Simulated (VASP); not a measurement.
## VASP inputs for Mg₂Sn (strained antifluorite)

INCAR

```
LCHARG = .FALSE.
LASPH = .TRUE.
ENCUT = 520
NSW = 0
NBANDS = 16
ISIF = 2
PREC = Accurate
ISMEAR = -1
LREAL = .FALSE.
EDIFF = 1E-7
LWAVE = .FALSE.
IBRION = -1
SIGMA = 0.02
GGA = PE
NELM = 120
```

KPOINTS

```
KPOINTS created by Atomic Simulation Environment
0
Gamma
6 6 6
0 0 0
```

KPOINTS_OPT

```
special points
7
Reciprocal
0.0000000000 0.0000000000 0.0000000000 1
0.5000000000 0.0000000000 0.5000000000 1
0.6250000000 0.2500000000 0.6250000000 1
0.3750000000 0.3750000000 0.7500000000 1
0.5000000000 0.5000000000 0.5000000000 1
0.5000000000 0.2500000000 0.7500000000 1
0.5000000000 0.5000000000 0.0000000000 1
```

POSCAR

```
Sn Mg
 1.0000000000000000
     0.0000000000000000    3.3799352820999999    3.2447378707999999
     3.3799352820999999    0.0000000000000000    3.2447378707999999
     3.3799352820999999    3.3799352820999999    0.0000000000000000
 Sn  Mg
   1   2
Cartesian
  0.0000000000000000  0.0000000000000000  0.0000000000000000
  1.6899676410499997  1.6899676410499997  1.6223689353999999
  5.0699029231499990  5.0699029231499990  4.8671068061999998
```

VASP ran with the recommended PBE PAW datasets (18 valence electrons in the cell).

Question: Estimate the main results of this run.

Answer: gap between bands v and c -0.48 eV (bands overlap: a metal); least direct gap 1.49 eV; pressure 2.9 GPa.

Band v is the last that the valence electrons fill when counted band by band, and c is the next. Levels in eV from the top of v:

```
point    v−1      v      c   c+1
    Γ  -0.17   0.00   1.52  1.94
    X  -2.27  -2.18  -0.07  0.06
    K  -3.83  -2.10   0.07  2.28
    L  -1.10  -0.84   0.65  2.00
    W  -3.82  -2.93   2.43  2.65
```

Timing: the PBE single point behind this (3 atoms in its input) took 36 s on one MPI rank of Intel Xeon Platinum 8488C. Launch command: `mpirun -np 1 vasp_std`. The host was shared with other jobs.
